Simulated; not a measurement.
**TaAgO3: a short molecular-dynamics run**

A trajectory of TaAgO3, a distorted structure with 10 atoms that was not relaxed first: 30 steps of 0.5 fs under a Langevin thermostat and barostat at 2000 K and 1 GPa.

Program: an electronic-structure code. Level of theory: DFT PBE, plane waves, PAW, scalar-relativistic, no spin polarisation. These are calculated values, not measurements.

## Step 1: The system as given

The cell holds 10 atoms (Ag2O6Ta2): a = 5.532 Å, b = 5.490 Å, c = 5.577 Å, α = 122.21°, β = 88.13°, γ = 118.59°.

Structure file:

```
CELL_PARAMETERS angstrom
5.52923 0.08038 0.16731
-2.69500 4.78172 -0.11898
0.09197 -3.24834 4.53235
ATOMIC_POSITIONS crystal
Ta 0.02750 0.01427 0.98162
Ta 0.51901 0.99304 0.47082
O 0.81043 0.53004 0.76519
O 0.24487 0.03284 0.74078
O 0.70367 0.93655 0.76211
O 0.75713 0.94594 0.24638
O 0.18898 0.54659 0.28548
O 0.34773 0.08719 0.24484
Ag 0.27199 0.55043 0.78637
Ag 0.77367 0.52663 0.24593
```

## Step 2: The run

input.yaml

```yaml
crystal:
  lattice:
    - [5.529233, 0.080385, 0.167314]
    - [-2.695001, 4.781724, -0.118981]
    - [0.091965, -3.248341, 4.532352]
  atoms:
    - { symbol: Ta, position: [0.027499, 0.014274, 0.981618] }
    - { symbol: Ta, position: [0.519013, 0.993038, 0.470817] }
    - { symbol: O, position: [0.81043, 0.530039, 0.765195] }
    - { symbol: O, position: [0.24487, 0.032838, 0.740776] }
    - { symbol: O, position: [0.703666, 0.936551, 0.762115] }
    - { symbol: O, position: [0.75713, 0.945936, 0.246378] }
    - { symbol: O, position: [0.188976, 0.54659, 0.28548] }
    - { symbol: O, position: [0.347732, 0.087192, 0.244837] }
    - { symbol: Ag, position: [0.271987, 0.550433, 0.786368] }
    - { symbol: Ag, position: [0.773668, 0.526627, 0.245933] }
kpoints:
  mp_grid: { grid: [3, 4, 3] }
magnetization:
  spin_polarized: false
scf:
  occupations: { method: fermi_dirac, width: 0.05 }
hamiltonian:
  pseudopotentials: { kind: paw }
  xc: pbe
basis:
  ecutwfc: 420
md:
  timestep: 0.5
  n_steps: 30
  ensemble: npt_langevin
  temperature: 2000.0
  initial_velocities: maxwell_boltzmann
  seed: 769431
  pressure: 1.0
```

Launch:

```
dft run input.yaml --threads 2 --pin off --max-ram 2560MiB --backend cpu --events-out ev --progress --plain --runs-dir out
```

Output, shortened:

```text
Warning: md: disabling space-group detection — thermal motion breaks the input geometry's symmetry, so no spatial operation reduces the k-mesh or symmetrises the density; time reversal is kept, so that k and −k are solved as one point where they differ and the mesh holds both, and exact [...]
Warning: RAYON_NUM_THREADS=2 ignored (pool sized by the plan → 2); use --threads N
[...]
Pseudopotentials: kind: paw
Pseudopotential: Ta, paw, valence charge 13, recommended cutoff 420 eV (normal), Ta.paw
Pseudopotential: O, paw, valence charge 6, recommended cutoff 420 eV (normal), O.paw
Pseudopotential: Ag, paw, valence charge 19, recommended cutoff 420 eV (normal), Ag.paw
Functional definition: PBE
[...]
Crystal: 10 atoms, lattice volume = 120.067 Å³
Basis set: ecut = 420 eV (smoothed over ±3.0 %; plane waves to 437.0 eV, density to 1747.9 eV), 2521 PW (Γ), exchange–correlation on 80×80×80 points (8 copies of the dense FFT grid, shifted against one another)
Bands: 60, of which v1, the nominal top of the filled ones, is band 50 counted from 1 (49 counted from 0)
Symmetry: 1 space group operations
k-points: 19 of 36 (time reversal used)
[...]
SCF iter   1: F=—  HF=-38453.902349 eV  |F-HF|=—  |Δ(HF+E_count)|=         —  Δρ=2.55e-3  dr2=4.33e-3  ethr=1.77e-3  ⟨swp⟩=6.1  Hψ=4059  notcnv=0  defer=1
[...]
md step     0: t =     0.00 fs  T =  1800.0 K  F+E_penalty+E_count = -38453.90482064 eV  E_kin = 2.326680 eV  conserved = -38451.65394487 eV  P_inst = 14.8167 GPa  V = 120.0672 Å³  selection 1  (9 SCF iters)
[...]
md step     1: t =     0.50 fs  T =  1768.4 K  F+E_penalty+E_count = -38453.91633998 eV  E_kin = 2.285818 eV  conserved = -38451.65405398 eV  P_inst = 14.9220 GPa  V = 120.0690 Å³  selection 1  (8 SCF iters)
[...]
md step     2: t =     1.00 fs  T =  1828.2 K  F+E_penalty+E_count = -38453.92720767 eV  E_kin = 2.363181 eV  conserved = -38451.65409765 eV  P_inst = 15.0996 GPa  V = 120.0886 Å³  selection 1  (8 SCF iters)
```

## Step 3: The output, continued

The log, continued, shortened:

```text
[... from here on, the SCF cycles and remarks between the steps are left out ...]
md step     3: t =     1.50 fs  T =  1848.1 K  F+E_penalty+E_count = -38453.93602887 eV  E_kin = 2.388886 eV  conserved = -38451.65412739 eV  P_inst = 15.1973 GPa  V = 120.1262 Å³  selection 1  (8 SCF iters)
[...]
md step    10: t =     5.00 fs  T =  1994.3 K  F+E_penalty+E_count = -38453.96764404 eV  E_kin = 2.577820 eV  conserved = -38451.65412264 eV  P_inst = 15.3944 GPa  V = 120.5248 Å³  selection 1  (8 SCF iters)
[...]
md step    17: t =     8.50 fs  T =  1892.4 K  F+E_penalty+E_count = -38454.08674626 eV  E_kin = 2.446093 eV  conserved = -38451.65400494 eV  P_inst = 12.9665 GPa  V = 121.4107 Å³  selection 1  (5 SCF iters)
[...]
  atom   4  O     -1.28721028    -1.20524868     0.54531350
  atom   5  O      1.11000300    -0.31326248     0.11425857
  atom   6  O      2.07836213     1.00144099    -0.53269496
  atom   7  O     -0.22734748    -0.84888056     0.31389909
  atom   8  O     -1.84277417     0.22978204    -0.97799206
[...]
--- Stress (GPa, compression-positive) ---
        3.832878      -0.017314      -7.895980
       -0.017314       2.677924       1.802383
       -7.895980       1.802383       6.047745
  P = ⅓ Tr σ = 4.1862 GPa (41.862 kbar)
--- MD trajectory: 30 steps, t = 0.0 → 15.0 fs ---
  final state: T = 2235.2 K   F+E_penalty+E_count = -38454.31966346 eV   E_kin = 2.889242 eV
  conserved energy: peak-to-peak 3.290e-4 eV (3.290e-5 eV/atom) over 15.0 fs
  cell: V = 123.5940 Å³ at the end; means of 31 rows, the approach among them: V = 121.3508 Å³, P_inst = 12.6669 GPa
  mean static stress (GPa): xx 12.3025  yy 7.1618  zz 11.8356  yz 0.2940  xz -10.0746  xy 2.2237
  the result is of one more SCF, on plane waves selected at the last cell: its energy does not rank with the rows'
```

Wall time 2.3 min (2 threads of Arm Neoverse V2, shared host); peak memory 0.51 GiB.

## Step 4: Frames and traces

The trajectory, every 2 steps (energies from step 0); msd is the mean square displacement from the start, the centre of mass held:

| time (fs) | T (K) | potential energy change (meV/atom) | conserved energy change (meV/atom) | volume (Å³/atom) | pressure (GPa) | msd O (Å²) | msd Ag (Å²) | msd Ta (Å²) |
| --- | --- | --- | --- | --- | --- | --- | --- | --- |
| 0.0 | 1800 | 0.0 | 0.00 | 12.01 | 14.8 | 0.000 | 0.000 | 0.000 |
| 1.0 | 1828 | -2.2 | -0.02 | 12.01 | 15.1 | 0.000 | 0.000 | 0.000 |
| 2.0 | 1965 | -3.9 | -0.03 | 12.02 | 15.4 | 0.001 | 0.000 | 0.000 |
| 3.0 | 2016 | -4.7 | -0.03 | 12.02 | 15.6 | 0.003 | 0.000 | 0.000 |
| 4.0 | 1979 | -5.2 | -0.02 | 12.04 | 15.6 | 0.006 | 0.001 | 0.000 |
| 5.0 | 1994 | -6.3 | -0.02 | 12.05 | 15.4 | 0.009 | 0.001 | 0.000 |
| 6.0 | 2019 | -8.2 | -0.01 | 12.07 | 15.0 | 0.013 | 0.001 | 0.000 |
| 7.0 | 1818 | -11.5 | 0.00 | 12.10 | 14.1 | 0.017 | 0.002 | 0.001 |
| 8.0 | 1845 | -15.7 | 0.00 | 12.13 | 13.4 | 0.021 | 0.003 | 0.001 |
| 9.0 | 1900 | -20.7 | -0.01 | 12.15 | 12.5 | 0.027 | 0.003 | 0.001 |
| 10.0 | 1877 | -25.6 | -0.01 | 12.18 | 11.5 | 0.032 | 0.004 | 0.001 |
| 11.0 | 2036 | -29.9 | -0.02 | 12.21 | 10.7 | 0.038 | 0.005 | 0.002 |
| 12.0 | 1963 | -33.5 | -0.02 | 12.24 | 9.6 | 0.045 | 0.006 | 0.002 |
| 13.0 | 2064 | -37.3 | -0.03 | 12.28 | 8.6 | 0.052 | 0.007 | 0.002 |
| 14.0 | 2168 | -40.4 | -0.02 | 12.32 | 7.6 | 0.059 | 0.009 | 0.003 |
| 15.0 | 2235 | -41.5 | -0.02 | 12.36 | 6.7 | 0.067 | 0.010 | 0.003 |

time (fs), T (K) and a bar:
```
      0.0       1800 ##
      0.5       1768 
      1.5       1848 #####
      2.0       1965 #############
      2.5       1934 ###########
      3.5       2020 ################
      4.0       1979 ##############
      4.5       2077 ####################
      5.0       1994 ###############
      6.0       2019 ################
      6.5       1868 ######
      7.0       1818 ###
      8.0       1845 #####
      8.5       1892 ########
      9.0       1900 ########
     10.0       1877 #######
     10.5       1859 ######
     11.0       2036 #################
     11.5       2029 #################
     12.5       2039 #################
     13.0       2064 ###################
     13.5       2202 ############################
     14.5       2229 ##############################
     15.0       2235 ##############################
```

## Step 5: Frames from the trajectory

Positions (Å) and forces (eV/Å):

```xyz
10
Lattice="5.531 0.080 0.167 -2.696 4.783 -0.119 0.092 -3.249 4.534" Properties=species:S:1:pos:R:3:forces:R:3 pbc="T T T" time_fs=2.0 T=1965 dE=-0.0385
Ta    0.204   -3.112    4.449   -1.154   -1.065    1.248
Ta    0.231    3.265    2.102   -1.577    0.909    2.756
O     3.096    0.088    3.551    0.768   -1.291   -0.448
O     1.326   -2.218    3.365    0.559    2.057   -0.099
O     1.432    2.078    3.489   -0.971    1.391   -0.753
O     1.644    3.786    1.152    2.639    0.727   -0.680
O    -0.359    1.720    1.238    0.665   -2.108   -1.753
O     1.738   -0.353    1.143   -0.769   -0.113    0.434
Ag    0.096    0.093    3.546    0.142   -0.248   -0.570
Ag    2.886    1.768    1.186   -0.301   -0.259   -0.136
10
Lattice="5.534 0.080 0.167 -2.697 4.786 -0.119 0.092 -3.251 4.536" Properties=species:S:1:pos:R:3:forces:R:3 pbc="T T T" time_fs=4.0 T=1979 dE=-0.0520
Ta    0.205   -3.108    4.447   -0.980   -1.235    0.830
Ta    0.224    3.270    2.103   -1.715    0.980    3.161
O     3.068    0.065    3.558    0.806   -0.613   -0.075
O     1.328   -2.203    3.341   -0.107    1.388    0.329
O     1.423    2.102    3.514   -0.695    1.150   -0.646
O     1.630    3.790    1.176    3.636    1.132   -1.228
O    -0.313    1.736    1.207    0.386   -2.565   -1.777
O     1.765   -0.357    1.130   -1.214    0.107    0.134
Ag    0.099    0.087    3.548    0.130   -0.190   -0.604
Ag    2.893    1.753    1.191   -0.248   -0.154   -0.124
10
Lattice="5.538 0.081 0.168 -2.699 4.789 -0.119 0.092 -3.253 4.539" Properties=species:S:1:pos:R:3:forces:R:3 pbc="T T T" time_fs=5.5 T=1967 dE=-0.0711
Ta    0.204   -3.105    4.447   -0.859   -1.297    0.450
Ta    0.219    3.275    2.104   -1.713    0.972    3.298
O     3.049    0.046    3.566    0.824   -0.106    0.169
O     1.331   -2.187    3.326   -0.624    0.831    0.668
O     1.417    2.123    3.529   -0.429    0.925   -0.526
O     1.628    3.798    1.196    4.173    1.383   -1.514
O    -0.278    1.748    1.179    0.229   -2.766   -1.708
O     1.784   -0.361    1.121   -1.512    0.272   -0.101
Ag    0.101    0.081    3.551    0.125   -0.137   -0.625
Ag    2.899    1.743    1.195   -0.214   -0.078   -0.109
10
Lattice="5.546 0.081 0.168 -2.703 4.796 -0.119 0.092 -3.258 4.546" Properties=species:S:1:pos:R:3:forces:R:3 pbc="T T T" time_fs=7.5 T=1835 dE=-0.1349
Ta    0.203   -3.103    4.451   -0.866   -1.360   -0.005
Ta    0.211    3.284    2.107   -1.528    0.860    3.205
O     3.026    0.026    3.579    0.835    0.430    0.365
O     1.329   -2.163    3.310   -1.107    0.197    0.963
O     1.405    2.155    3.542   -0.042    0.593   -0.324
O     1.636    3.809    1.226    4.440    1.576   -1.663
O    -0.236    1.754    1.142    0.112   -2.685   -1.432
O     1.805   -0.367    1.113   -1.783    0.430   -0.388
Ag    0.103    0.074    3.554    0.120   -0.052   -0.630
Ag    2.909    1.731    1.200   -0.183    0.011   -0.090
10
Lattice="5.554 0.081 0.168 -2.707 4.803 -0.120 0.092 -3.263 4.553" Properties=species:S:1:pos:R:3:forces:R:3 pbc="T T T" time_fs=9.5 T=1802 dE=-0.2325
Ta    0.201   -3.103    4.454   -0.960   -1.388   -0.338
Ta    0.203    3.295    2.112   -0.997    0.756    2.783
O     3.001    0.007    3.593    0.872    0.822    0.436
O     1.325   -2.138    3.297   -1.415   -0.348    1.105
O     1.387    2.182    3.555    0.325    0.314   -0.170
O     1.656    3.826    1.252    4.121    1.551   -1.461
O    -0.194    1.755    1.105    0.051   -2.355   -1.023
O     1.821   -0.374    1.106   -1.932    0.534   -0.633
Ag    0.104    0.067    3.557    0.105    0.028   -0.632
Ag    2.920    1.722    1.205   -0.169    0.087   -0.067
10
Lattice="5.560 0.081 0.168 -2.710 4.809 -0.120 0.092 -3.267 4.558" Properties=species:S:1:pos:R:3:forces:R:3 pbc="T T T" time_fs=11.0 T=2036 dE=-0.2993
Ta    0.199   -3.103    4.457   -1.078   -1.446   -0.526
Ta    0.197    3.303    2.116   -0.517    0.712    2.403
O     2.985   -0.008    3.602    0.896    1.078    0.475
O     1.324   -2.122    3.291   -1.552   -0.682    1.103
O     1.371    2.201    3.562    0.610    0.113   -0.049
O     1.675    3.840    1.269    3.715    1.459   -1.251
O    -0.160    1.750    1.081   -0.011   -2.005   -0.689
O     1.831   -0.375    1.104   -1.995    0.530   -0.794
Ag    0.107    0.061    3.559    0.085    0.089   -0.618
Ag    2.929    1.713    1.211   -0.152    0.153   -0.053
10
Lattice="5.570 0.081 0.169 -2.715 4.817 -0.120 0.093 -3.273 4.566" Properties=species:S:1:pos:R:3:forces:R:3 pbc="T T T" time_fs=13.0 T=2064 dE=-0.3735
Ta    0.196   -3.104    4.463   -1.285   -1.611   -0.671
Ta    0.189    3.315    2.122    0.197    0.753    1.876
O     2.966   -0.032    3.612    0.918    1.347    0.478
O     1.320   -2.109    3.289   -1.516   -1.002    0.897
O     1.351    2.223    3.570    0.922   -0.124    0.068
O     1.708    3.861    1.290    2.935    1.247   -0.884
O    -0.111    1.742    1.048   -0.119   -1.440   -0.198
O     1.843   -0.375    1.102   -1.974    0.414   -0.935
Ag    0.112    0.051    3.560    0.051    0.181   -0.589
Ag    2.941    1.702    1.221   -0.128    0.236   -0.043
10
Lattice="5.583 0.081 0.169 -2.721 4.828 -0.120 0.093 -3.280 4.576" Properties=species:S:1:pos:R:3:forces:R:3 pbc="T T T" time_fs=15.0 T=2235 dE=-0.4148
Ta    0.192   -3.107    4.471   -1.486   -1.809   -0.682
Ta    0.182    3.329    2.131    0.846    0.866    1.384
O     2.951   -0.056    3.621    0.908    1.497    0.430
O     1.313   -2.105    3.289   -1.287   -1.205    0.545
O     1.336    2.243    3.580    1.110   -0.313    0.114
O     1.747    3.883    1.311    2.078    1.001   -0.533
O    -0.062    1.736    1.014   -0.227   -0.849    0.314
O     1.854   -0.376    1.097   -1.843    0.230   -0.978
Ag    0.119    0.037    3.561    0.013    0.278   -0.557
Ag    2.955    1.691    1.232   -0.112    0.304   -0.038
```

## Step 6: Results

| quantity | value |
| --- | --- |
| length | 30 steps of 0.5 fs |
| temperature, first and last step | 1800 and 2235 K |
| temperature, second half | mean 1998 K, from 1802 to 2235 K |
| potential energy, second half | -30 meV/atom from the start |
| largest change of the conserved energy | 0.03 meV/atom |
| volume, first and last step | 12.01 and 12.36 Å³/atom |
| mean square displacement, second half | O 0.041, Ag 0.006, Ta 0.002 Å² |

**Reading.** Against a set 2000 K the second half averages 1998 K, going from 1835 to 2235 K over that half. The conserved energy strays from its start by at most 0.03 meV/atom, under 0.1 % of the mean kinetic energy, so a step of 0.5 fs is short enough over this time. The farthest move is 0.43 Å, against a mean nearest distance of 1.9 Å at the start: no atom has changed site so far. The volume changes by +2.9 % from first to last step, and is still moving at the end, so it is no equilibrium value. Averages from a run of 15 fs with 10 atoms are rough. The k-mesh is coarse for this cell.
